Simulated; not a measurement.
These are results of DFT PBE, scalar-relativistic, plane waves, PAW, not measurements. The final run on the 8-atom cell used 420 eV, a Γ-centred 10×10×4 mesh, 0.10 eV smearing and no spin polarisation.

Energies over the elements count from the elements' standard structures at the same level, with no fitted energy shifts.

**Question.** Find a candidate tetragonal metal with formula Ta₂Ge₅Mo, with a formation energy near −0.08 eV/atom and a density near 10.53 g/cm³, in a cell of 8 atoms. Its symmetry should be P4/mmm (No. 123).

**Answer.** Ta₂Ge₅Mo, space group P4/mmm (No. 123). Around Ta lie 9 Ge at 2.76–2.91 Å, 1 Ta at 3.03 Å and 4 Ta at 3.35 Å; around Ge on a site of symmetry 4mm lie 4 Ta at 2.76 Å, 5 Ge at 2.80–2.94 Å, 1 Mo at 2.84 Å and 4 Ge at 3.35 Å; Ge on a second site of symmetry 4mm has 5 Ge at 2.70–2.80 Å, 4 Mo at 2.73 Å, 1 Ta at 2.91 Å and 4 Ge at 3.35 Å; around Mo lie 10 Ge at 2.73–2.84 Å and 4 Mo at 3.35 Å; 1 more site not described.

```cif
data_structure
_symmetry_space_group_name_H-M 'P4/mmm'
_symmetry_Int_Tables_number 123
_cell_length_a 3.3500
_cell_length_b 3.3500
_cell_length_c 11.5418
_cell_angle_alpha 90.000
_cell_angle_beta 90.000
_cell_angle_gamma 90.000
_cell_volume 129.53
loop_
_atom_site_label
_atom_site_type_symbol
_atom_site_symmetry_multiplicity
_atom_site_Wyckoff_symbol
_atom_site_fract_x
_atom_site_fract_y
_atom_site_fract_z
_atom_site_occupancy
Ta1 Ta 2 h 0.50000 0.50000 0.36871 1
Ge1 Ge 2 g 0.00000 0.00000 0.24568 1
Ge2 Ge 2 h 0.50000 0.50000 0.88306 1
Ge3 Ge 1 b 0.00000 0.00000 0.50000 1
Mo1 Mo 1 a 0.00000 0.00000 0.00000 1
```

| Item | Value |
| --- | --- |
| Volume per atom | 16.19 Å³ |
| Density | 10.53 g/cm³ |
| Energy over the elements | −0.08 eV/atom |
| Gap on the 10×10×4 mesh of the 8-atom cell | 0 eV (a metal) |

The structure comes from a proposed guess, relaxed at this level; another structure or a mixture of phases may lie lower. Other answers may fit too; this one was computed.

Spin–orbit coupling, which can matter for Ta, is left out. A later test with randomly moved atoms came back to the same energy, though modes that don't fit the test's cell weren't probed.

Wall times with 8 atoms in the input, where recorded: PBE single point, 47 s; PBE cell relaxation (2 runs), 50 s to 2.9 min each. They ran on one thread of Intel Xeon Platinum 8259CL (Skylake/Cascade Lake). Launch command: `dft run input.yaml --threads 1 --pin off --max-ram 2560MiB --backend cpu --events-out ev --progress --plain --runs-dir out`. This isn't a like-for-like benchmark. The hosts were shared, and the program was a development build.
